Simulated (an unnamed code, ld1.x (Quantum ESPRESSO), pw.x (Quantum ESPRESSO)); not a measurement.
pw.x on diamond Rb: one setting changed

Potential: ultrasoft, ld1.x (Quantum ESPRESSO) 7.5, PBE; core [Ar] 3d10, reference 4s2 4p6 5s1 5p0; waves: 4s (bound): rcut 2.40, rcutus 2.60 bohr; 5s (bound): rcut 2.40, rcutus 2.60 bohr; 4p (bound): rcut 2.90, rcutus 3.25 bohr; 5p (bound, empty): rcut 2.90, rcutus 3.25 bohr; 4d channel at 0.35 Ry: rcut 2.55, rcutus 3.20 bohr; 4d channel at 2.8 Ry: rcut 2.55, rcutus 3.20 bohr; local part: all-electron potential smoothed inside 3.10 bohr (lloc = -1); core correction: a·sin(br)/r model core inside 1.50 bohr; augmentation: PSQ, inside the norm-conserving radii.

The reference run (k-mesh 8³, cutoffs 40/320 Ry, Fermi–Dirac 0.01 Ry, mixing_beta 0.4, conv_thr 1e-9, no spin) gives 0.00 GPa at 141.711 Å³/atom, where all-electron LAPW gives -0.00 GPa. This run, with its own iteration cap, changes smearing to fermi, a wrong or extreme entry chosen on purpose.

```
&control
  calculation='scf', prefix='x', pseudo_dir='./', outdir='./tmp', tstress=.true., disk_io='none'
/
&system
  ibrav=0, nat=2, ntyp=1, ecutwfc=40, ecutrho=320, nbnd=17,
  occupations='smearing', smearing='fermi', degauss=0.01
/
&electrons
  conv_thr=1e-09, mixing_beta=0.4, electron_maxstep=70
/
ATOMIC_SPECIES
Rb 1.0 Rb.UPF
CELL_PARAMETERS angstrom
  0.00000000 5.21356174 5.21356174
  5.21356174 0.00000000 5.21356174
  5.21356174 5.21356174 0.00000000
ATOMIC_POSITIONS crystal
Rb 0.0000 0.0000 0.0000
Rb 0.2500 0.2500 0.2500
K_POINTS automatic
8 8 8 0 0 0
```

```bash
pw.x < Rb.scf.in > Rb.scf.out
```

Question: How does the run end?

Answer: It stops with "set_occupations: smearing fermi unknown".

```
Error in routine  set_occupations (1):
      smearing fermi unknown
```

The run took about 0.5 s on one core of a shared host (Intel(R) Xeon(R) 6975P-C, 192 threads, 756 GiB, load 74).
